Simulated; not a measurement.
# Static calculation, LuN

System: LuN (rock salt type), 2 atoms in the cell.

Input (lattice in Å, positions in fractions of it)
```yaml
crystal:
  lattice:
    - [0, 2.38, 2.38]
    - [2.38, 0, 2.38]
    - [2.38, 2.38, 0]
  atoms:
    - { symbol: Lu, position: [0, 0, 0] }
    - { symbol: "N", position: [0.5, 0.5, 0.5] }
kpoints:
  mp_grid: { grid: [6, 6, 6] }
hamiltonian:
  xc: pbe
  pseudopotentials: { kind: paw, source: dft }
scf:
  occupations: { method: fermi_dirac, width: 0.02 }
  convergence: { dr2_threshold: "1e-10 eV" }
  max_iter: 300
output:
  forces: true
  stress: true
  eigenvalues: true
```

Method: PBE, plane waves, PAW datasets (earlier set, tuned by hand).

Output, in brief

```json
{
 "Plane-wave cutoff used": "870 eV",
 "Pressure": "0.15 GPa",
 "Smearing term TS": "0.2 meV/atom",
 "Valence electrons": "30",
 "Irreducible k-points": "16",
 "CPU time": "roughly 2 core-seconds on a shared host"
}
```

Stress tensor in GPa, compression positive:
```
0.15 0.00 0.00
0.00 0.15 0.00
0.00 0.00 0.15
```

The stress includes the program's correction for the finite plane-wave basis.

The k-mesh is modest, so these values aren't fully converged in k.
